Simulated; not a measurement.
YN (zincblende) was relaxed with r2SCAN, strained in 3 ways (changes of length per length), its atoms relaxed again with r2SCAN, and run with HSE06 in a PAW code. No spin polarisation. The prototype was imposed, so other structures may be more stable.

Isotropic -5.56 % on every length. Input:
```yaml
crystal:
  lattice:
    - [0.0, 2.4872869396, 2.4872869396]
    - [2.4872869396, 0.0, 2.4872869396]
    - [2.4872869396, 2.4872869396, 0.0]
  atoms:
    - { symbol: "Y", position: [0.0, 0.0, 0.0] }
    - { symbol: "N", position: [0.25, 0.25, 0.25] }
kpoints:
  mp_grid: { grid: [6, 6, 6] }
  band_path:
    path:
      - [0.0, 0.0, 0.0]
      - [-0.5, -0.5, 0.0]
      - [-0.375, -0.375, 0.25]
      - [-0.375, 0.0, 0.375]
      - [0.0, 0.0, 0.5]
      - [-0.5, -0.25, 0.25]
      - [-0.005208, 0.494792, -0.5]
      - [-0.002604, 0.385417, -0.388021]
    npoints: 1
hamiltonian:
  xc: hse06
scf:
  occupations: { method: fixed }
  n_extra_bands: 4
output:
  forces: true
  stress: true
  eigenvalues: true
```

Main results, then levels in eV from the Fermi energy at the points of the path (names of the unstrained zone, bands numbered from 0):
```
Crystal: 2 atoms, lattice volume = 30.776 Å³
Basis set: ecut = 420 eV, 609 PW (Γ)
Symmetry: 24 space group operations
Space group: F-43m (ITA 216)
k-points: 16 of 216 (time reversal used)
Free energy (F): -4237.582777 eV
Fermi energy:    9.954399 eV
--- Stress (GPa, compression-positive) ---
       26.696285       0.000000       0.000000
        0.000000      26.696285       0.000000
        0.000000       0.000000      26.696285
  P = ⅓ Tr σ = 26.6963 GPa (266.963 kbar)
```
```tsv
point	band_5	band_6	band_7	band_8	band_9	band_10
Γ	-2.318	-2.318	-2.318	3.543	7.419	7.419
X	-3.515	-0.008	-0.008	3.567	7.100	9.574
U	-2.725	-0.502	-0.442	3.420	7.007	7.785
K	-2.725	-0.502	-0.442	3.420	7.007	7.785
L	-1.659	-1.597	-1.597	5.982	7.829	7.829
W	-2.203	-1.392	0.002	3.369	6.103	8.983
(-0.005,0.495,-1/2)	-3.514	-0.009	-0.008	3.567	7.098	9.567
(-0.003,0.385,-0.388)	-2.842	-0.426	-0.356	3.403	6.941	7.978
```

With HSE06 the gap is 3.37 eV and direct, at W. The mean pressure is +26.7 GPa (compression positive), so HSE06 would enlarge the cell's volume. (The program warns that its thresholds are loose for a hybrid's stress.)

Question: Uniaxial +0.3 % along z, other directions held gives these blocks instead:
```yaml
crystal:
  lattice:
    - [0.0, 2.6337218759, 2.6416230415]
    - [2.6337218759, 0.0, 2.6416230415]
    - [2.6337218759, 2.6337218759, 0.0]
  atoms:
    - { symbol: "Y", position: [0.0, 0.0, 0.0] }
    - { symbol: "N", position: [0.25, 0.25, 0.25] }
kpoints:
  mp_grid: { grid: [6, 6, 6] }
  band_path:
    path:
      - [0.0, 0.0, 0.0]
      - [-0.5, -0.5, 0.0]
      - [-0.375, -0.375, 0.25]
      - [-0.375, 0.0, 0.375]
      - [0.0, 0.0, 0.5]
      - [-0.5, -0.25, 0.25]
      - [0.260417, -0.5, -0.239583]
    npoints: 1
output:
  forces: true
  stress: true
  eigenvalues: true
  write_density: true
  write_potential: true
  elf: true
  volumetric_format: npy
```
What comes out?

Answer:
```
Crystal: 2 atoms, lattice volume = 36.647 Å³
Basis set: ecut = 420 eV, 725 PW (Γ)
Symmetry: 8 space group operations
Space group: I-4m2 (ITA 119)
k-points: 30 of 216 (time reversal used)
Free energy (F): -4237.981796 eV
Fermi energy:    7.682533 eV
--- Stress (GPa, compression-positive) ---
       -1.256267       0.000000       0.000000
        0.000000      -1.256267       0.000000
        0.000000       0.000000      -1.364319
  P = ⅓ Tr σ = -1.2923 GPa (-12.923 kbar)
```
```tsv
point	band_5	band_6	band_7	band_8	band_9	band_10
Γ	-1.651	-1.645	-1.645	3.051	6.862	6.896
X	-2.764	-0.026	-0.026	3.340	6.498	8.568
U	-2.151	-0.462	-0.348	3.377	6.412	7.186
K	-2.150	-0.463	-0.355	3.380	6.422	7.182
L	-1.662	-1.104	-1.092	5.583	7.168	7.169
W	-1.764	-1.105	0.008	3.254	5.751	8.091
(0.260,-1/2,-0.240)	-1.776	-1.093	0.008	3.254	5.753	8.092
```
The HSE06 gap is indirect, 3.04 eV (k = (0.260, -1/2, -0.240) to Γ), below the direct gap of 3.25 eV at k = (0.260, -1/2, -0.240). At this geometry HSE06 finds -1.3 GPa, compression counted positive: its own equilibrium volume is smaller. The stress of a hybrid is loosely converged here.

Uniaxial +0.93 % along x, other directions held. These blocks change:
```yaml
crystal:
  lattice:
    - [0.0, 2.6337218759, 2.6337218759]
    - [2.6582154893, 0.0, 2.6337218759]
    - [2.6582154893, 2.6337218759, 0.0]
  atoms:
    - { symbol: "Y", position: [0.0, 0.0, 0.0] }
    - { symbol: "N", position: [0.25, 0.25, 0.25] }
kpoints:
  mp_grid: { grid: [6, 6, 6] }
  band_path:
    path:
      - [0.0, 0.0, 0.0]
      - [-0.5, -0.5, 0.0]
      - [-0.375, -0.375, 0.25]
      - [-0.375, 0.0, 0.375]
      - [0.0, 0.0, 0.5]
      - [-0.5, -0.25, 0.25]
      - [0.239583, -0.5, -0.260417]
    npoints: 1
```

```
Crystal: 2 atoms, lattice volume = 36.877 Å³
Basis set: ecut = 420 eV, 725 PW (Γ)
Symmetry: 8 space group operations
Space group: I-4m2 (ITA 119)
k-points: 30 of 216 (time reversal used)
Free energy (F): -4237.979179 eV
Fermi energy:    7.616303 eV
--- Stress (GPa, compression-positive) ---
       -2.245833       0.000000       0.000000
        0.000000      -1.891878       0.000000
        0.000000       0.000000      -1.891878
  P = ⅓ Tr σ = -2.0099 GPa (-20.099 kbar)
```
```tsv
point	band_5	band_6	band_7	band_8	band_9	band_10
Γ	-1.645	-1.627	-1.627	3.026	6.797	6.903
X	-2.745	-0.053	-0.035	3.350	6.482	8.524
U	-2.138	-0.472	-0.362	3.372	6.399	7.149
K	-2.138	-0.472	-0.362	3.372	6.399	7.149
L	-1.668	-1.109	-1.070	5.559	7.134	7.138
W	-1.753	-1.124	-0.021	3.254	5.749	8.114
(0.240,-1/2,-0.260)	-1.770	-1.085	0.006	3.239	5.725	8.035
```

HSE06 gives an indirect gap of 3.02 eV, from k = (0.240, -1/2, -0.260) to Γ; the least direct gap is 3.23 eV at k = (0.240, -1/2, -0.260). At this geometry HSE06 finds -2.0 GPa, compression counted positive: its own equilibrium volume is smaller. The stress of a hybrid is loosely converged here.

The meshes of the hybrids are coarse, so their gaps aren't converged to the digits shown.

Run times: 3 timed runs behind this (HSE06 single point; inputs of 2 atoms) took 20 to 21 s of wall time each, on 4 threads of Arm Neoverse V2. Launch command: `dft run input.yaml --threads 4 --pin off --max-ram 3686MiB --backend cpu --events-out ev --progress --plain --runs-dir out`. The hosts were shared, and the program was a development build.
